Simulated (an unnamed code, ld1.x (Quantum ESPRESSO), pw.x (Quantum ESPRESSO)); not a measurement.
## Equation-of-state test of one PAW potential (Sc)

* Element: Sc
* Generator: ld1.x (Quantum ESPRESSO) 7.5
* Type: PAW
* Functional: PBE
* Relativity: scalar-relativistic
* Frozen core: [Ne]
* Valence charge: 11
* Reference configuration: 3s2 3p6 3d1 4s2 4p0
* Partial waves: 3s (bound): rcut 1.55, rcutus 1.80 bohr; 4s (bound): rcut 1.55, rcutus 1.80 bohr; 3p (bound): rcut 1.75, rcutus 2.05 bohr; 4p (bound, empty): rcut 1.75, rcutus 2.05 bohr; 3d (bound): rcut 2.55, rcutus 3.05 bohr; 3d channel at 2.55 Ry: rcut 2.55, rcutus 3.05 bohr
* Local potential: all-electron potential smoothed inside 2.25 bohr (lloc = -1)
* Core correction: Bessel-smoothed model core inside 1.45 bohr
* Augmentation charge: BESSEL, radius 1.20 bohr

Crystal test: bcc Sc in pw.x 7.5, no spin, 13³ k-points, Fermi–Dirac smearing 0.01 Ry, cutoffs 45/360 Ry. The reference is all-electron LAPW (unnamed code) with the same functional, mesh and smearing; V0 and B0 come from Birch–Murnaghan fits to the pressures at five volumes. Errors are pseudo minus all-electron; Δ is the rms difference of the E(V) curves that follow from these fits, minima aligned, over ±6 % about the mean V0. Mesh and smearing are coarse, so the numbers serve the comparison and aren't converged zero-temperature values; the lattice is a test structure that the element need not adopt.

```json
{"V (Å³/atom)": "23.762", "P all-electron (GPa)": "2.92", "P pseudo (GPa)": "4.50"}
{"V (Å³/atom)": "24.388", "P all-electron (GPa)": "1.38", "P pseudo (GPa)": "2.84"}
{"V (Å³/atom)": "25.013", "P all-electron (GPa)": "0.01", "P pseudo (GPa)": "1.34"}
{"V (Å³/atom)": "25.638", "P all-electron (GPa)": "-1.23", "P pseudo (GPa)": "0.00"}
{"V (Å³/atom)": "26.264", "P all-electron (GPa)": "-2.35", "P pseudo (GPa)": "-1.22"}
```

All-electron: a0 = 3.685 Å (V0 = 25.02 Å³/atom), B0 = 52.2 GPa.

Pseudopotential: mean pressure error (GPa): +1.35; a0 (Å): 3.715; a0 error (%): +0.82; B0 error (%): +0.7; Δ (meV/atom): 7.1. This is a poor potential for the solid.

At the middle volume, how do free energy and pressure move when the wave cutoff is lowered (ecutrho held at 360 Ry)?

```tsv
cutoff (Ry)	shift of F (meV/atom)	shift of P (GPa)
20	+580.3	-5.28
27	+116.7	-3.61
36	+4.8	+0.12
```

The run at the middle volume (84 k-points, 14 iterations) took about 24 s on one core of a shared host (Intel(R) Xeon(R) Platinum 8488C, 192 threads, 1488 GiB, load 133).
